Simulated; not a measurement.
Input

```yaml
crystal:
  lattice:
    - [0.0, 4.5585461228, 4.5585461228]
    - [4.5585461228, 0.0, 4.5585461228]
    - [4.5585461228, 4.5585461228, 0.0]
  atoms:
    - { symbol: Yb, position: [0.125, 0.125, 0.125] }
    - { symbol: Yb, position: [0.875, 0.875, 0.875] }
hamiltonian:
  xc: blyp
  pseudopotentials:
    kind: paw
    paw:
      Yb: "pseudopotentials/Yb.paw"
basis:
  ecutwfc: 420
  fft_grid_basis: typed
kpoints:
  mp_grid: { grid: [7, 7, 7], shift: [0, 0, 0] }
magnetization:
  spin_polarized: false
scf:
  occupations: { method: fermi_dirac, width: 0.1 }
  lower_state_search: "off"
output:
  stress: true
```

Output

```
band count auto-derived: 30 (N_el = 48.0; filled up to band 24; 29 by the electrons, moments and atoms)
Engine: dft, aarch64-unknown-linux-gnu
Pseudopotentials: kind: paw
Pseudopotential: Yb, paw, valence charge 24, recommended cutoff 420 eV (normal) 
Functional definition: BLYP
  parameter beta = 0.0042
  parameter a = 0.04918
  parameter b = 0.132
  parameter c = 0.2533
  parameter d = 0.349
  exchange = b88_x(beta = beta)
  correlation = lyp_c(a = a, b = b, c = c, d = d)
Crystal: 2 atoms, lattice volume = 189.456 Å³
Basis set: ecut = 420 eV, 3719 PW (Γ), exchange–correlation on 90×90×90 points (8 copies of the dense FFT grid, shifted against one another)
Bands: 30, of which v1, the nominal top of the filled ones, is band 24 counted from 1 (23 counted from 0)
Symmetry: 48 space group operations
Space group: Fd-3m (ITA 227), of the structure as read, at distance tolerance 5.7e-5 Å
k-points: 20 of 343
Non-local potential: Yb, projectors of the file, l = 0: 3, l = 1: 2, l = 2: 2, l = 3: 3
PAW form: soft (Blöchl's): semilocal exchange-correlation on the pseudo side does not see the compensation charge
PAW frozen core: Yb, regenerated for the run's functional, and the local potential with it (the file was generated under x = pbe(κ = 0.804, μ = 0.2195149727645171), c = pbe(β = 0.06672455060314922))
PAW one-centre angular grid: Yb, 590 points (default); XC on 64 Gauss nodes
Initial density: superposition of atomic densities (neutral atoms: chi_scale 0, normalization atom), corrected by the library's trained network
Initial wavefunctions: pseudopotential atomic-orbital guess
Functional: x = b88, c = lyp
SCF iter   1: F=—  HF=-27635.220582 eV  |F-HF|=—  |Δ(HF+E_count)|=         —  Δρ=4.09e-3  dr2=6.85e-2  ethr=1.77e-3  ⟨swp⟩=5.5  Hψ=2624  notcnv=0
SCF iter   2: F=—  HF=-27635.192023 eV  |F-HF|=—  |Δ(HF+E_count)|=   2.86e-2  Δρ=2.64e-3  dr2=9.27e-3  ethr=1.43e-4  ⟨swp⟩=2.4  Hψ=1254  notcnv=0
SCF iter   3: F=—  HF=-27635.210551 eV  |F-HF|=—  |Δ(HF+E_count)|=   1.85e-2  Δρ=6.54e-3  dr2=6.56e-2  ethr=1.93e-5  ⟨swp⟩=3.0  Hψ=1378  notcnv=0  recentre
SCF iter   4: F=—  HF=-27635.189951 eV  |F-HF|=—  |Δ(HF+E_count)|=   2.06e-2  Δρ=2.48e-4  dr2=2.34e-4  ethr=1.93e-5  ⟨swp⟩=3.0  Hψ=1512  notcnv=0
SCF iter   5: F=—  HF=-27635.189942 eV  |F-HF|=—  |Δ(HF+E_count)|=   8.21e-6  Δρ=1.79e-4  dr2=6.24e-5  ethr=4.88e-7  ⟨swp⟩=2.0  Hψ=1088  notcnv=0
SCF iter   6: F=—  HF=-27635.190010 eV  |F-HF|=—  |Δ(HF+E_count)|=   6.76e-5  Δρ=1.55e-5  dr2=8.96e-7  ethr=1.30e-7  ⟨swp⟩=2.0  Hψ=834  notcnv=0
SCF iter   7: F=—  HF=-27635.190011 eV  |F-HF|=—  |Δ(HF+E_count)|=   1.33e-6  Δρ=5.75e-5  dr2=6.20e-6  ethr=2.08e-10  ⟨swp⟩=6.5  Hψ=3118  notcnv=0
SCF iter   8: F=-27635.190010 eV  HF=-27635.190010 eV  |F-HF|=1.42e-7  |Δ(HF+E_count)|=   7.43e-7  Δρ=7.23e-6  dr2=9.59e-8  ethr=2.08e-10  ⟨swp⟩=4.0  Hψ=3062  notcnv=0
SCF 1 converged in 8 iterations: F = -27635.190010 eV  dr2 = 9.59e-8
SCF converged after 8 iterations
Free energy (F): -27635.190010 eV
Harris-Foulkes:  -27635.190010 eV  (|F-HF|=1.42e-7)
Internal energy: -27635.075732 eV  (E = F + TS)
E sigma→0 (E₀):  -27635.132871 eV
Entropy (-TS):   -0.114279 eV (-57.139 meV/atom)
Fermi energy:    3.246558 eV
--- Per-component energies (eV) ---
  E_band       = -374.676490
  E_kinetic    = 690.667298
  E_local      = -16900.895032  (includes V_loc(G=0)·N_el)
  E_nonlocal   = 1123.075794
  E_hartree    = 7442.910208
  E_xc         = -312.543497
  E_vxc        = -387.639900  (∫ρ·V_xc dr)
  E_paw        = -14777.730066  (= ΣΔE_a)
  E_vpaw       = 214.346574  (= ΣTr[D̂ρ^β])
  E_aug_tail   = 0.000005  (compensation charges beyond the density's cutoff)
  E_ewald      = -4900.592918
  E_core_change = 0.032475  (= ΣΔE_core)
  E_smearing   = -0.114279  (= −TS)
  E_closure    = -0.000000  (closes the sum)
  Σ components = -27635.190010   (vs F -27635.190010, Δ=0.00e0)
--- Stress (GPa, compression-positive) ---
        0.118052       0.000000       0.000000
       -0.000000       0.118052       0.000000
        0.000000       0.000000       0.118052
  P = ⅓ Tr σ = 0.1181 GPa (1.181 kbar)
```

The BLYP equation of state behind this (2 atoms in its input) took 2.9 s (wall time) on 2 threads (processor not recorded). The program was a development build.
